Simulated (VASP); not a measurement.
A VASP 6.6.1 single-point calculation on Mg2Sn

INCAR

```
NSW = 0
EDIFF = 1E-7
IBRION = -1
NELM = 73
GGA = RP
NBANDS = 16
LCHARG = .FALSE.
SIGMA = 0.02
LREAL = .FALSE.
LWAVE = .FALSE.
PREC = Accurate
LASPH = .TRUE.
ENCUT = 520
ISMEAR = -1
ISIF = 2
```

KPOINTS

```
KPOINTS created by Atomic Simulation Environment
0
Gamma
6 6 6
0 0 0
```

POSCAR

```
Sn Mg
 1.0000000000000000
     0.0000000000000000    3.3799352820999999    3.2785372235999999
     3.3799352820999999    0.0000000000000000    3.2785372235999999
     3.3799352820999999    3.3799352820999999    0.0000000000000000
 Sn  Mg
   1   2
Cartesian
  0.0000000000000000  0.0000000000000000  0.0000000000000000
  1.6899676410499997  1.6899676410499997  1.6392686117999999
  5.0699029231499990  5.0699029231499990  4.9178058353999994
```

The recommended PBE PAW datasets give the neutral cell 18 valence electrons.

Command

```
mpirun -np 1 vasp_std
```

OSZICAR

```
N       E                     dE             d eps       ncg     rms          rms(c)
DAV:   1     0.955801420862E+02    0.95580E+02   -0.83647E+03   960   0.118E+03
DAV:   2     0.630181057462E+00   -0.94950E+02   -0.92535E+02  1024   0.297E+02
DAV:   3    -0.667580568503E+01   -0.73060E+01   -0.72840E+01  1240   0.735E+01
DAV:   4    -0.686064333931E+01   -0.18484E+00   -0.18480E+00  1200   0.126E+01
DAV:   5    -0.686901763831E+01   -0.83743E-02   -0.83742E-02  1448   0.238E+00    0.335E+00
DAV:   6    -0.666543209589E+01    0.20359E+00   -0.19106E-01  1200   0.187E+00    0.192E+00
DAV:   7    -0.661314573533E+01    0.52286E-01   -0.18193E-01  1192   0.259E+00    0.510E-01
DAV:   8    -0.661639652932E+01   -0.32508E-02   -0.15685E-02  1224   0.142E+00    0.202E-01
DAV:   9    -0.661692595629E+01   -0.52943E-03   -0.94794E-04  1064   0.322E-01    0.419E-02
DAV:  10    -0.661702250764E+01   -0.96551E-04   -0.97085E-05  1144   0.578E-02    0.120E-02
DAV:  11    -0.661705224466E+01   -0.29737E-04   -0.48524E-05  1032   0.327E-02    0.312E-03
DAV:  12    -0.661705567544E+01   -0.34308E-05   -0.58523E-06  1208   0.106E-02    0.341E-03
DAV:  13    -0.661705585015E+01   -0.17470E-06   -0.77289E-07  1072   0.356E-03    0.493E-04
DAV:  14    -0.661705584826E+01    0.18806E-08   -0.11745E-08   896   0.843E-04
   1 F= -.66170558E+01 E0= -.66168919E+01  d E =-.327963E-03
```

From OUTCAR

```
k-points           NKPTS =     30   k-points in BZ     NKDIM =     30   number of bands    NBANDS=     16

   NELECT =      18.0000    total number of electrons

   dimension x,y,z NGX =    36 NGY =   36 NGZ =   36
   dimension x,y,z NGXF=    72 NGYF=   72 NGZF=   72

  energy-cutoff  :      520.00
  volume of cell :       74.91
      direct lattice vectors                 reciprocal lattice vectors
     0.000000000  3.379935282  3.278537224    -0.147931827  0.147931827  0.152507038
     3.379935282  0.000000000  3.278537224     0.147931827 -0.147931827  0.152507038
     3.379935282  3.379935282  0.000000000     0.147931827  0.147931827 -0.152507038

 k-points in reciprocal lattice and weights: KPOINTS created by Atomic Simulation Env
   0.00000000  0.00000000  0.00000000       0.005
   0.16666667 -0.00000000  0.00000000       0.037
   0.33333333 -0.00000000  0.00000000       0.037
   0.50000000 -0.00000000  0.00000000       0.019
   0.16666667  0.16666667  0.00000000       0.009
   0.33333333  0.16666667  0.00000000       0.037
   0.50000000  0.16666667  0.00000000       0.037
  -0.33333333  0.16666667  0.00000000       0.037
   ...

 E-fermi :   4.6087

 k-point     1 :       0.0000    0.0000    0.0000
  band No.  band energies     occupation
      1     -16.4000      2.00000
      2     -16.3958      2.00000
      3     -16.3958      2.00000
      4     -16.3582      2.00000
      5     -16.3533      2.00000
      6      -4.6178      2.00000
      7       4.5715      1.73079
      8       4.5715      1.73079
      9       4.6980      0.02275
     10       6.2874      0.00000
     11       6.6950      0.00000
     12       6.8625      0.00000
     13       6.8625      0.00000
     14       8.9873      0.00000
     15       9.9013      0.00000
     16      10.2459      0.00000

 k-point     2 :       0.1667   -0.0000    0.0000
  band No.  band energies     occupation
      1     -16.3995      2.00000
      2     -16.3953      2.00000
      3     -16.3949      2.00000
      4     -16.3580      2.00000
      5     -16.3533      2.00000
      6      -4.3868      2.00000
      7       2.7548      2.00000
      8       4.2467      2.00000
      9       4.3657      1.99999
     10       6.1275      0.00000
     11       7.2210      0.00000
     12       7.2626      0.00000
     13       8.2594      0.00000
     14       8.9508      0.00000
     15       9.1062      0.00000
     16       9.7785      0.00000

 k-point     3 :       0.3333   -0.0000    0.0000
  band No.  band energies     occupation
      1     -16.3986      2.00000
      2     -16.3940      2.00000
      3     -16.3930      2.00000
      4     -16.3574      2.00000
      5     -16.3531      2.00000
      6      -3.7727      2.00000
      7       0.6830      2.00000
      8       3.8215      2.00000
      9       3.9954      2.00000
     10       5.6085      0.00000
     11       7.0097      0.00000
     12       7.1951      0.00000
     13       9.0009      0.00000
     14       9.8000      0.00000
     15       9.9854      0.00000
     16      10.5427      0.00000

 ...

  Total        1.5047104      1.5047104      2.1730912      0.0000000     -0.0000000      0.0000000
  in kB       32.1837475     32.1837475     46.4795210      0.0000000     -0.0000000      0.0000000
  external PRESSURE =      36.9490053 kB  Pullay stress =       0.0000000 kB

 POSITION                                       TOTAL-FORCE (eV/Angst)
 -----------------------------------------------------------------------------------
      0.00000      0.00000      0.00000         0.000000     -0.000000     -0.000000
      1.68997      1.68997      1.63927        -0.000000     -0.000000      0.000000
      5.06990      5.06990      4.91781         0.000000      0.000000      0.000000
 -----------------------------------------------------------------------------------
    total drift:                               -0.000000      0.000000      0.000000

  FREE ENERGIE OF THE ION-ELECTRON SYSTEM (eV)
  ---------------------------------------------------
  free  energy   TOTEN  =        -6.6170558483 eV

  energy  without entropy=       -6.6167278857  energy(sigma->0) =       -6.61689187
```

It converged. Results: gap between bands v and c on the k mesh -0.34 eV (bands overlap: a metal); least direct gap on the k mesh 1.57 eV; pressure 3.7 GPa. Band v is the last that the valence electrons fill when counted band by band, and c is the next.

On sound settings PBE gives a gap of -0.40 eV on its mesh and a pressure of 2.4 GPa for the intended cell.

The run took about 28 s on one core of a shared host (Intel Xeon Platinum 8488C) and held 0.21 GiB at most.
